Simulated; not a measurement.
The cell below belongs to a search over invented structures; it isn't taken from experiment.

Input and command of a plane-wave DFT calculation:

```yaml
crystal:
  lattice:
    - [3.8757210101, 0.0, 0.0]
    - [0.0, 3.8757210101, 0.0]
    - [0.0, 0.0, 16.119699537]
  atoms:
    - { symbol: Mg, position: [0.0, 0.0, 0.0] }
    - { symbol: Ni, position: [0.0, 0.0, 0.657817449] }
    - { symbol: Ni, position: [0.5, 0.5, 0.8166923826] }
    - { symbol: Ni, position: [0.5, 0.5, 0.1833076174] }
    - { symbol: Ni, position: [0.0, 0.0, 0.342182551] }
    - { symbol: Ni, position: [0.5, 0.5, 0.5] }
    - { symbol: Se, position: [0.5, 0.0, 0.8961872613] }
    - { symbol: Se, position: [0.0, 0.5, 0.1038127387] }
    - { symbol: Se, position: [0.5, 0.0, 0.2623598644] }
    - { symbol: Se, position: [0.0, 0.5, 0.4215429623] }
    - { symbol: Se, position: [0.5, 0.0, 0.5784570377] }
    - { symbol: Se, position: [0.0, 0.5, 0.7376401356] }
basis:
  ecutwfc: 420
kpoints:
  mp_grid: { grid: [10, 10, 4] }
hamiltonian:
  xc: pbe
scf:
  occupations: { method: gaussian, width: 0.1 }
output:
  forces: true
  stress: true
  eigenvalues: true
relax:
  adjacent_minimum: "off"
  f_tol: 0.01
  max_steps: 80
  cell: { stress_tol: 0.05 }
```

```bash
dft run input.yaml --threads 4 --pin off --max-ram 8192MiB --backend cpu --events-out ev --progress --plain --runs-dir out
```

Processor: Intel(R) Xeon(R) 6975P-C (Granite Rapids), 4 threads, on a host shared with other jobs.

Task: Estimate time, memory and problem size.

Result: About 2.2 min, peak memory 1.8 GiB. It solves 118 bands at 63 k points (after reduction by symmetry) with about 4775 plane waves (on the last cell), in 41 SCF iterations over 5 ionic steps.
